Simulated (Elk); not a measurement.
**A metal with nuclear charge 49.83 (In–Sn)**

Fractional nuclear charges stand for the mean of neighbouring elements (the virtual-crystal approximation); no such atom exists.

Elk 11.2.3 (with local patches), all-electron APW+lo, PBE, scalar-relativistic bands, R·Kmax = 7.5, lmax = 8, energies extrapolated to zero smearing, Fermi–Dirac smearing of 0.082 eV, spheres of 2.60 bohr, meshes bcc 14×14×14, fcc 14×14×14, hcp 13×13×7; all structures at 27.92 Å³/atom, hcp at c/a = 1.62. For eight real non-magnetic metals such differences agreed with a second LAPW code within 2 meV/atom on the same meshes, but the meshes themselves leave up to 10 meV/atom. N(EF) comes from the interpolated density of states. The volume was set, not relaxed.

(1) Which structure is lowest at this volume?

## Answers

(1) fcc, 10 meV/atom below hcp, too close to call on these meshes:

```tsv
structure	E − E(bcc, no spin) (meV/atom)	N(EF), interpolated DOS (states/eV/atom)
bcc	0.0	0.61
fcc	-23.5	0.53
hcp	-13.9	0.57
```

Time and hardware: 3 timed runs behind this needed 13 to 28 s of wall time each, on one thread of Intel Xeon Platinum 8488C (Sapphire Rapids). Launch command: `OMP_NUM_THREADS=1 elk`. The hosts were shared with other jobs.
